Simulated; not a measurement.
# LuBi: the cell at several levels of theory

An exercise on one series of results from a longer session: the logs are not shown, and one member is left open.

Program: an electronic-structure code. PAW datasets, plane waves, zero pressure. The calculation is spin-unpolarised, and the structure need not be a phase that has been made.

### The system as given

The sheet's in-plane cell has a = 5.349 Å, b = 5.349 Å (γ = 120.0°), and its outermost atoms lie 0.40 Å apart along the normal. Around Lu lie 3 Bi at 3.11 Å; around Bi lie 3 Lu at 3.11 Å.

Coordinates:

```
Lu Bi
1.0
     5.34945    0.00000    0.00000
    -2.67472    4.63276    0.00000
     0.00000    0.00000   16.00000
Lu Bi
1 1
Direct
  0.33333 0.66667 0.50000
  0.66667 0.33333 0.52500
```
Two periodic directions, a and b.

The first run:

The input, input.yaml:

```yaml
crystal:
  lattice:
    - [5.3494462804, 0.0, 0.0]
    - [-2.6747231402, 4.632756375, 0.0]
    - [0.0, 0.0, 16.0]
  atoms:
    - { symbol: Lu, position: [0.3333333333, 0.6666666667, 0.5] }
    - { symbol: Bi, position: [0.6666666667, 0.3333333333, 0.525] }
  periodic: [true, true, false]
kpoints:
  mp_grid: { grid: [6, 6, 1] }
hamiltonian:
  xc: pbe
scf:
  occupations: { method: fermi_dirac, width: 0.02 }
relax:
  f_tol: 0.005
  cell: {}
```

Steps of the session up to this table: Relaxation with PBE; r2SCAN: cell and atoms; Relaxation with PBEsol; Relaxation with LDA; Relaxing with HSE06.

One table of the session follows, with a row left open; its other results are not shown here.

```
 level  a (Å)  area (Å²/atom)
   PBE  5.028          10.948
r2SCAN  5.035          10.976
PBEsol  4.930          10.525
   LDA  4.870          10.269
 HSE06      ?               ?
```

**Question.** Estimate the row for HSE06.

**Answer.** a (Å): 5.051; area (Å²/atom): 11.045. In the column «a (Å)» it is the highest.

LDA gives the smallest cell and HSE06 the largest; they differ by 7.6 % in area, a mean of 3.7 % in length. LDA's area lies 6.2 % below PBE's.

Caveats from the session: Warnings in the runs' records: band table not solved further, slab cell height set.

Wall times with 2 atoms in the input: r2SCAN relaxation, 59 s; PBEsol relaxation, 60 s; LDA relaxation, 68 s; PBE relaxation, 82 s; HSE06 relaxation, 2 min. They ran on one NVIDIA H100 GPU, with 2 threads of AMD EPYC 7R13 (Zen 3). The times give a sense of scale, and aren't a controlled comparison. The hosts were shared, so the times are rough. The program was a development build.
